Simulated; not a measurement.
An input:

```yaml
crystal:
  lattice:
    - [2.8336228952, 0.0, 0.0]
    - [-1.4168114476, 2.453989412, 0.0]
    - [0.0, 0.0, 9.9981853156]
  atoms:
    - { symbol: W, position: [1.0, 1.0, 1.0] }
    - { symbol: W, position: [1.0, 1.0, 0.5] }
    - { symbol: W, position: [0.3333333333, 0.6666666667, 0.25] }
    - { symbol: W, position: [0.6666666667, 0.3333333333, 0.75] }
hamiltonian:
  xc: rpbe
  pseudopotentials:
    kind: paw
    paw:
      W: "pseudopotentials/W.paw"
basis:
  ecutwfc: 420
  fft_grid_basis: typed
kpoints:
  mp_grid: { grid: [15, 15, 4], shift: [0, 0, 0] }
magnetization:
  spin_polarized: false
scf:
  occupations: { method: fermi_dirac, width: 0.1 }
  lower_state_search: "off"
output:
  stress: true
```

Output

```
Engine: dft, aarch64-unknown-linux-gnu
Pseudopotentials: kind: paw
Pseudopotential: W, paw, valence charge 14, recommended cutoff 420 eV (normal) 
Functional definition: RPBE
  parameter kappa = 0.804
  parameter beta = 0.06672455060314922
  exchange = rpbe_x(kappa = kappa, mu = beta*pi^2/3)
  correlation = pbe_c(beta = beta)
Crystal: 4 atoms, lattice volume = 69.524 Å³
Basis set: ecut = 420 eV, 1353 PW (Γ)
Bands: 34, of which v1, the nominal top of the filled ones, is band 28 counted from 1 (27 counted from 0)
Symmetry: 24 space group operations
Space group: P63/mmc (ITA 194), of the structure as read, at distance tolerance 4.1e-5 Å
k-points: 81 of 900
Non-local potential: W, projectors of the file, l = 0: 3, l = 1: 2, l = 2: 2, l = 3: 1
PAW form: soft (Blöchl's): semilocal exchange-correlation on the pseudo side does not see the compensation charge
PAW frozen core: W, regenerated for the run's functional, and the local potential with it (the file was generated under x = pbe(κ = 0.804, μ = 0.2195149727645171), c = pbe(β = 0.06672455060314922))
PAW one-centre angular grid: W, 590 points (default); XC on 64 Gauss nodes
Initial density: superposition of atomic densities (neutral atoms: chi_scale 0, normalization atom), corrected by the library's trained network
Initial wavefunctions: pseudopotential atomic-orbital guess
Functional: x = rpbe, c = pbe(β = 0.06672455060314922)
SCF iter   1: F=—  HF=-41588.297831 eV  |F-HF|=—  |Δ(HF+E_count)|=         —  Δρ=5.37e-3  dr2=1.65e-2  ethr=1.77e-3  ⟨swp⟩=4.7  Hψ=10606  notcnv=0
SCF iter   2: F=—  HF=-41588.295739 eV  |F-HF|=—  |Δ(HF+E_count)|=   2.09e-3  Δρ=3.22e-3  dr2=5.85e-3  ethr=2.94e-5  ⟨swp⟩=1.1  Hψ=3432  notcnv=0
SCF iter   3: F=—  HF=-41588.294651 eV  |F-HF|=—  |Δ(HF+E_count)|=   1.09e-3  Δρ=4.07e-4  dr2=1.08e-4  ethr=1.04e-5  ⟨swp⟩=2.0  Hψ=3699  notcnv=0
SCF iter   4: F=—  HF=-41588.294632 eV  |F-HF|=—  |Δ(HF+E_count)|=   1.91e-5  Δρ=7.28e-5  dr2=2.24e-6  ethr=1.92e-7  ⟨swp⟩=2.5  Hψ=4346  notcnv=0
SCF iter   5: F=—  HF=-41588.294629 eV  |F-HF|=—  |Δ(HF+E_count)|=   3.19e-6  Δρ=1.64e-5  dr2=1.19e-7  ethr=4.01e-9  ⟨swp⟩=2.5  Hψ=4397  notcnv=0
SCF iter   6: F=-41588.294629 eV  HF=-41588.294629 eV  |F-HF|=3.64e-11  |Δ(HF+E_count)|=   1.90e-8  Δρ=2.46e-6  dr2=3.02e-9  ethr=1.79e-10  ⟨swp⟩=4.0  Hψ=8646  notcnv=0
SCF 1 converged in 6 iterations: F = -41588.294629 eV  dr2 = 3.02e-9
SCF converged after 6 iterations
Free energy (F): -41588.294629 eV
Harris-Foulkes:  -41588.294629 eV  (|F-HF|=3.64e-11)
Internal energy: -41588.156015 eV  (E = F + TS)
E sigma→0 (E₀):  -41588.225322 eV
Entropy (-TS):   -0.138614 eV (-34.654 meV/atom)
Fermi energy:    20.110064 eV
--- Per-component energies (eV) ---
  E_band       = -440.017612
  E_kinetic    = 1786.970939
  E_local      = -2663.781363  (includes V_loc(G=0)·N_el)
  E_nonlocal   = -1.064746
  E_hartree    = 940.411478
  E_xc         = -1063.791013
  E_vxc        = -947.582977  (∫ρ·V_xc dr)
  E_paw        = -34298.691334  (= ΣΔE_a)
  E_vpaw       = -495.381798  (= ΣTr[D̂ρ^β])
  E_aug_tail   = -0.000228  (compensation charges beyond the density's cutoff)
  E_ewald      = -6288.139451
  E_core_change = -0.070297  (= ΣΔE_core)
  E_smearing   = -0.138614  (= −TS)
  E_closure    = -0.000000  (closes the sum)
  Σ components = -41588.294629   (vs F -41588.294629, Δ=0.00e0)
--- Stress (GPa, compression-positive) ---
      -10.307539      -0.000000       0.000000
        0.000000     -10.307539       0.000000
        0.000000       0.000000      -9.021093
  P = ⅓ Tr σ = -9.8787 GPa (-98.787 kbar)
```

Launched by

```sh
dft run input.yaml --threads 2 --pin off --max-ram 5120MiB --backend cpu --events-out ev --progress --plain --runs-dir out
```

On 2 threads of Arm Neoverse V1 (shared host) this took about 4.4 s of wall time and 8 s of CPU time.
